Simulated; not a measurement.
input.yaml

```yaml
crystal:
  lattice:
    - [3.6406437309, 0.0, 0.0]
    - [-1.8203218655, 3.1528899571, 0.0]
    - [0.0, 0.0, 12.2065582652]
  atoms:
    - { symbol: Bi, position: [0.0, 1.0, 0.0] }
    - { symbol: Bi, position: [0.0, 1.0, 0.5] }
    - { symbol: Bi, position: [0.3333333333, 0.6666666667, 0.25] }
    - { symbol: Bi, position: [0.6666666667, 0.3333333333, 0.75] }
hamiltonian:
  xc: r2scan
  pseudopotentials:
    kind: paw
    paw:
      Bi: "pseudopotentials/Bi.paw"
basis:
  ecutwfc: 500
  fft_grid_basis: typed
kpoints:
  mp_grid: { grid: [12, 12, 3], shift: [0, 0, 0] }
magnetization:
  spin_polarized: false
scf:
  occupations: { method: fermi_dirac, width: 0.1 }
  lower_state_search: "off"
output:
  stress: true
  write_density: true
  write_potential: true
  elf: true
  volumetric_format: npy
```

Terminal output

```
Engine: dft, x86_64-unknown-linux-gnu
Pseudopotentials: kind: paw
Pseudopotential: Bi, paw, valence charge 15, recommended cutoff 500 eV (meta_gga) 
Functional definition: r2SCAN
  parameter k0 = 0.174
  parameter k1 = 0.065
  parameter a1 = 4.9479
  exchange = r2scan_x(k0 = k0, k1 = k1, a1 = a1)
  correlation = r2scan_c
Crystal: 4 atoms, lattice volume = 140.114 Å³
Basis set: ecut = 500 eV, 3561 PW (Γ), exchange–correlation on 108×108×360 points (64 copies of the dense FFT grid, shifted against one another)
Bands: 36, of which v1, the nominal top of the filled ones, is band 30 counted from 1 (29 counted from 0)
Symmetry: 24 space group operations
Space group: P63/mmc (ITA 194), of the structure as read, at distance tolerance 5.2e-5 Å
k-points: 38 of 432
Non-local potential: Bi, projectors of the file, l = 0: 2, l = 1: 2, l = 2: 2, l = 3: 2
PAW form: soft (Blöchl's): semilocal exchange-correlation on the pseudo side does not see the compensation charge
PAW frozen core: Bi, regenerated for the run's functional (the file was generated under x = pbe(κ = 0.804, μ = 0.2195149727645171), c = pbe(β = 0.06672455060314922))
PAW one-centre angular grid: Bi, 590 points (default); XC on 160 Gauss nodes
Initial density: superposition of atomic densities (neutral atoms: chi_scale 0, normalization atom), corrected by the library's trained network
Initial wavefunctions: pseudopotential atomic-orbital guess
Functional: x = r2scan, c = r2scan; τ floored in thin density (d = 2e-4 eV/Å³)
SCF iter   1: F=-49642.922189 eV  HF=-49642.914066 eV  |F-HF|=8.12e-3  |Δ(HF+E_count)|=         —  Δρ=3.21e-3  dr2=1.15e-2  dr2_τ=1.59e-3  ethr=1.77e-3  ⟨swp⟩=7.5  Hψ=5793  notcnv=0
SCF iter   2: F=-49642.928294 eV  HF=-49642.926912 eV  |F-HF|=1.38e-3  |Δ(HF+E_count)|=   1.28e-2  Δρ=1.75e-3  dr2=3.79e-3  dr2_τ=1.65e-4  ethr=1.92e-5  ⟨swp⟩=2.9  Hψ=3279  notcnv=0
SCF iter   3: F=-49642.929526 eV  HF=-49642.929175 eV  |F-HF|=3.51e-4  |Δ(HF+E_count)|=   2.26e-3  Δρ=4.63e-4  dr2=4.68e-4  dr2_τ=5.00e-6  ethr=6.32e-6  ⟨swp⟩=3.0  Hψ=2932  notcnv=0
SCF iter   4: F=-49642.929631 eV  HF=-49642.929597 eV  |F-HF|=3.38e-5  |Δ(HF+E_count)|=   4.22e-4  Δρ=1.48e-4  dr2=3.83e-5  dr2_τ=7.12e-7  ethr=7.79e-7  ⟨swp⟩=2.0  Hψ=1920  notcnv=0
SCF iter   5: F=-49642.929624 eV  HF=-49642.929622 eV  |F-HF|=1.65e-6  |Δ(HF+E_count)|=   2.49e-5  Δρ=2.30e-5  dr2=7.29e-7  dr2_τ=4.30e-8  ethr=6.39e-8  ⟨swp⟩=2.0  Hψ=1748  notcnv=0
SCF iter   6: F=-49642.929624 eV  HF=-49642.929624 eV  |F-HF|=1.59e-7  |Δ(HF+E_count)|=   1.83e-6  Δρ=9.36e-6  dr2=1.58e-7  dr2_τ=1.11e-9  ethr=1.67e-10  ⟨swp⟩=12.4  Hψ=12334  notcnv=0
SCF iter   7: F=-49642.929624 eV  HF=-49642.929624 eV  |F-HF|=1.59e-8  |Δ(HF+E_count)|=   2.08e-7  Δρ=3.11e-6  dr2=1.83e-8  dr2_τ=7.07e-10  ethr=1.67e-10  ⟨swp⟩=9.8  Hψ=9317  notcnv=0
SCF 1 converged in 7 iterations: F = -49642.929624 eV  dr2 = 1.83e-8
SCF converged after 7 iterations
Free energy (F): -49642.929624 eV
Harris-Foulkes:  -49642.929624 eV  (|F-HF|=1.59e-8)
Internal energy: -49642.840477 eV  (E = F + TS)
E sigma→0 (E₀):  -49642.885050 eV
Entropy (-TS):   -0.089147 eV (-22.287 meV/atom)
Fermi energy:    9.928821 eV
--- Per-component energies (eV) ---
  E_band       = -472.653726
  E_kinetic    = 1196.755370
  E_local      = -5956.107505  (includes V_loc(G=0)·N_el)
  E_nonlocal   = 2245.019938
  E_hartree    = 1901.017139
  E_xc         = -559.096892
  E_vxc        = -620.649546  (∫ρ·V_xc dr)
  E_paw        = -42754.559355  (= ΣΔE_a)
  E_vpaw       = -1183.405496  (= ΣTr[D̂ρ^β])
  E_aug_tail   = -0.001109  (compensation charges beyond the density's cutoff)
  E_vtau       = 43.695956  (kinetic-family band-sum trace: ∫τ·v_τ [+ j·A + Jᵃ·Aᵃ] dr)
  E_ewald      = -5719.370251
  E_core_change = 3.502189  (= ΣΔE_core)
  E_smearing   = -0.089147  (= −TS)
  E_closure    = 0.000000  (closes the sum)
  Σ components = -49642.929624   (vs F -49642.929624, Δ=0.00e0)
--- Stress (GPa, compression-positive) ---
       -5.133258      -0.000000       0.000000
       -0.000000      -5.133258       0.000000
        0.000000       0.000000      -4.489706
  P = ⅓ Tr σ = -4.9187 GPa (-49.187 kbar)
--- Band table (eV; the first three rows and the last of 38) ---
  k-point 0: bands = ["-13.9262", "-13.9230", "-13.9228", "-13.9228", "-13.9211", "-13.9211", "-13.9146", "-13.9146", "-13.9146", "-13.9146", "-13.9069", "-13.9050", "-13.8751", "-13.8751", "-13.8567", "-13.8567", "-13.8394", "-13.8394", "-13.8190", "-13.8190", "-3.4988", "-2.6143", "-2.6099", "-1.2144", "5.0601", "8.6289", "8.6392", "13.1487", "13.1487", "13.7361", "13.7361", "13.7503", "13.7503", "14.0212", "14.4501", "14.4501"]
  k-point 1: bands = ["-13.9254", "-13.9238", "-13.9211", "-13.9211", "-13.9199", "-13.9199", "-13.9164", "-13.9164", "-13.9162", "-13.9162", "-13.9064", "-13.9055", "-13.8717", "-13.8717", "-13.8634", "-13.8634", "-13.8320", "-13.8320", "-13.8227", "-13.8227", "-3.3954", "-3.0917", "-2.0194", "-1.4623", "5.5547", "6.8453", "10.7116", "12.8211", "13.2235", "13.2235", "13.4349", "13.4349", "14.0788", "14.0788", "14.3464", "14.3464"]
  k-point 2: bands = ["-13.9264", "-13.9239", "-13.9237", "-13.9207", "-13.9168", "-13.9152", "-13.9143", "-13.9108", "-13.9088", "-13.9069", "-13.9053", "-13.8986", "-13.8782", "-13.8769", "-13.8569", "-13.8566", "-13.8411", "-13.8399", "-13.8228", "-13.8187", "-3.3992", "-2.5206", "-2.5162", "-1.1391", "5.1770", "8.6729", "8.6842", "12.0984", "12.8058", "12.8202", "12.8467", "13.5206", "13.5224", "13.6059", "13.9591", "14.4317"]
  k-point 37: bands = ["-13.9276", "-13.9276", "-13.9137", "-13.9013", "-13.8902", "-13.8902", "-13.8711", "-13.8711", "-13.8707", "-13.8673", "-13.8673", "-13.8642", "-13.8584", "-13.8584", "-13.8537", "-13.8537", "-13.8210", "-13.8206", "-13.8206", "-13.8149", "-0.3156", "-0.2970", "-0.2970", "-0.2830", "6.4470", "6.4470", "6.7005", "7.2768", "7.3175", "7.3175", "8.0984", "8.0984", "10.2572", "10.9776", "10.9776", "11.5178"]
```

Launched by

```sh
dft run input.yaml --threads 1 --pin off --max-ram 3584MiB --backend cpu --events-out ev --progress --plain --runs-dir out
```

On 1 thread of Intel(R) Xeon(R) Platinum 8259CL CPU @ 2.50GHz (Skylake/Cascade Lake) (shared host) this took about 44 s of wall time and 43 s of CPU time.
